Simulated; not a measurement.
## ZrP2: from a trial structure to a relaxed crystal

Computed with DFT PBE, scalar-relativistic, plane waves, PAW.

ZrP2 was placed on the marcasite structure type (Pnnm, No. 58), with Zr in place of Fe, P in place of S, at a guessed volume.

The final relaxation ran on this input, with the default PAW datasets:

```yaml
crystal:
  lattice:
    - [5.3005105261, 0.0, 0.0]
    - [0.0, 6.4526743681, 0.0]
    - [0.0, 0.0, 3.7186134857]
  atoms:
    - { symbol: Zr, position: [0.0, 0.0, 0.0] }
    - { symbol: Zr, position: [0.5, 0.5, 0.5] }
    - { symbol: P, position: [0.161585407, 0.3948400359, 0.0] }
    - { symbol: P, position: [0.838414593, 0.6051599641, 0.0] }
    - { symbol: P, position: [0.661585407, 0.1051599641, 0.5] }
    - { symbol: P, position: [0.338414593, 0.8948400359, 0.5] }
basis:
  ecutwfc: 420
kpoints:
  mp_grid: { grid: [8, 6, 10] }
hamiltonian:
  xc: pbe
scf:
  occupations: { method: gaussian, width: 0.1 }
output:
  forces: true
  stress: true
  eigenvalues: true
relax:
  adjacent_minimum: "off"
  f_tol: 0.01
  max_steps: 80
  cell: { stress_tol: 0.05 }
```

Launched as:

```bash
dft run input.yaml --threads 1 --pin off --max-ram 2560MiB --backend cpu --events-out ev --progress --plain --runs-dir out
```

The run took 2.5 min on 1 thread of Intel(R) Xeon(R) Platinum 8375C CPU @ 2.90GHz (Ice Lake), on a shared host, peak memory 0.66 GiB.

End of the output:

```
SCF converged after 4 iterations
Free energy (F): -11393.734137 eV
Harris-Foulkes:  -11393.734137 eV  (|F-HF|=9.09e-12)
Internal energy: -11393.726110 eV  (E = F + TS)
E sigma→0 (E₀):  -11393.730123 eV
Entropy (-TS):   -0.008026 eV (-1.338 meV/atom)
Fermi energy:    9.277630 eV
--- Per-component energies (eV) ---
  E_band       = -259.055233
  E_kinetic    = 944.352778
  E_local      = -1890.529633  (includes V_loc(G=0)·N_el)
  E_nonlocal   = 293.497988
  E_hartree    = 604.003315
  E_xc         = -569.157106
  E_vxc        = -624.549843  (∫ρ·V_xc dr)
  E_paw        = -8184.641974  (= ΣΔE_a)
  E_vpaw       = -189.833126  (= ΣTr[D̂ρ^β])
  E_aug_tail   = 0.000060  (compensation charges beyond the density's cutoff)
  E_ewald      = -2591.251537
  E_smearing   = -0.008026  (= −TS)
  E_closure    = 0.000000  (closes the sum)
  Σ components = -11393.734137   (vs F -11393.734137, Δ=0.00e0)
--- Forces (eV/Å), atoms counted from 1 ---
  atom   1  Zr     0.00000000     0.00000000     0.00000000
  atom   2  Zr     0.00000000     0.00000000     0.00000000
  atom   3  P      0.00097111     0.00152734     0.00000000
  atom   4  P     -0.00097111    -0.00152734     0.00000000
  atom   5  P      0.00097111    -0.00152734     0.00000000
  atom   6  P     -0.00097111     0.00152734     0.00000000
  max |Σ_I F_I| component: 0.00e0 eV/Å
--- Stress (GPa, compression-positive) ---
       -0.001884       0.000000       0.000000
        0.000000       0.015453       0.000000
        0.000000       0.000000       0.003117
  P = ⅓ Tr σ = 0.0056 GPa (0.056 kbar)
--- Relaxed structure (5 steps of the walk, 5 accepted, 1 SCFs on fresh bases) ---
  F+E_penalty+E_count = -11393.73413654 eV   max|allowed force component| = 1.527e-3 eV/Å   (the final SCF, on the basis selected at the relaxed cell)
  cell:  # Å, volume = 127.3028 Å³
    - [5.337186, 0.0, 0.0]
    - [0.0, 6.434018, 0.0]
    - [0.0, 0.0, 3.707178]
  atoms:
    - { symbol: Zr, position: [0.000000, 0.000000, 0.0] }
    - { symbol: Zr, position: [0.5, 0.5, 0.5] }
    - { symbol: P, position: [0.162013, 0.396586, 0.0] }
    - { symbol: P, position: [0.837987, 0.603414, 0.0] }
    - { symbol: P, position: [0.662013, 0.103414, 0.5] }
    - { symbol: P, position: [0.337987, 0.896586, 0.5] }
```

Absolute energies hang on the potentials; compare differences alone.

The result has space group Pnnm (No. 58). Zr has 6 P at 2.67–2.69 Å; around P lie 1 P at 2.18 Å and 3 Zr at 2.67–2.69 Å.

Against the elements it lies at -0.56 eV/atom. The zero of energy is the elements' standard structures at the same level; no fitted shifts are applied.

The k mesh leaves about 4 meV/atom of noise in metals.

Symmetry constrained the relaxation, so the result can be a saddle point.